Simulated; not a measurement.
**Charge transition levels of W started on a Hf site in monoclinic HfO2 (first site at 0.639, 0.521, 0.604 in fractions of the cell)**

Supercell of 96 atoms (a = 10.192 Å, b = 10.353 Å, c = 10.541 Å, α = 90.00°, β = 99.61°, γ = 90.00°), the single k point (¼, ¼, ¼) without its symmetry partners, the program with PAW and plane waves, without spin–orbit coupling. Each charge state was relaxed with PBEsol; other functionals are single points on PBEsol atoms; where several starts ran, each row takes the lowest. The valence top and gap of the host come from its small cell on a dense mesh, with the band extrema sought between the mesh points, lined up by the mean potential. Energies hold the monopole and alignment terms (assumed dielectric constant 18) and put the Fermi level at the host's valence top.

PBEsol (host gap 3.97 eV):

```csv
charge,energy less that of q = +2 (eV),moment (μB),nearest atoms to the placed atom or the middle of the vacant sites (Å)
+2,0.000,0 (no spin),"O 1.87, O 1.89, O 1.97, O 2.01, O 2.01, O 2.14"
+1,2.154,1.0,"O 1.92, O 1.95, O 2.01, O 2.06, O 2.08, O 2.16"
0,4.890,2.0,"O 2.01, O 2.04, O 2.04, O 2.13, O 2.13, O 2.16"
−1,8.700,1.0,"O 2.02, O 2.06, O 2.08, O 2.18, O 2.18, O 2.18"
```

Where do the PBEsol transition levels lie? A level (q/q′) is [E(q′) − E(q)]/(q − q′).

Among the charges computed, from the valence top: (+2/+1) at 2.15 eV; (+1/0) at 2.74 eV; (0/−1) at 3.81 eV.

With a host gap of 5.67 eV, estimate where HSE06 puts the levels of the charges +2, +1, 0, −1.

Among the charges computed, from the valence top: (+2/+1) at 2.80 eV; (+1/0) at 3.48 eV; (0/−1) at 5.27 eV.

HSE06 (host gap 5.67 eV):

```tsv
charge	energy less that of q = +2 (eV)	moment (μB)	nearest atoms to the placed atom or the middle of the vacant sites (Å)
+2	0.000	0 (no spin)	O 1.87, O 1.89, O 1.97, O 2.01, O 2.01, O 2.14
+1	2.796	1.0	O 1.92, O 1.95, O 2.01, O 2.06, O 2.08, O 2.16
0	6.276	2.0	O 2.01, O 2.04, O 2.04, O 2.13, O 2.13, O 2.16
−1	11.547	1.0	O 2.02, O 2.06, O 2.08, O 2.18, O 2.18, O 2.18
```

By HSE06 the formation energies against the elements at the valence top are -0.06 eV (q = +2), 2.74 eV (q = +1), 6.22 eV (q = 0), 11.49 eV (q = −1). Which of these states is stable with the Fermi level 2.83 eV above the valence top?

E(q) + q·E_F gives 5.60 eV (q = +2), 5.57 eV (q = +1), 6.22 eV (q = 0), 8.66 eV (q = −1), so q = +1.

A level within a few tenths of an eV of an edge may be shallow, or near the edge only because that functional's gap is too small. A cell of this size at one k point can't place a shallow carrier.

Wall time of the runs, where recorded: PBEsol single point (4 runs), 1.6 to 7 s each on one NVIDIA GB300 GPU, with 8 threads; PBEsol relaxation (4 runs, 96 atoms), 8.4 to 13 s each on one NVIDIA GB200 GPU, with 8 threads; HSE06 single point (8 runs), 3.9 s to 25 min each on one NVIDIA GB200 or GB300 GPU, with 8 threads. They ran on one NVIDIA GB200 or GB300 GPU, with 8 threads of Arm Neoverse V2. Launch command of the longest: `dft run in.yaml --threads 8 --pin off --max-ram 76000MiB --runs-dir r --events-out ev --progress --plain --backend cuda --devices 0,`. This isn't a like-for-like benchmark. The machines were shared with other jobs. The program was a development build.
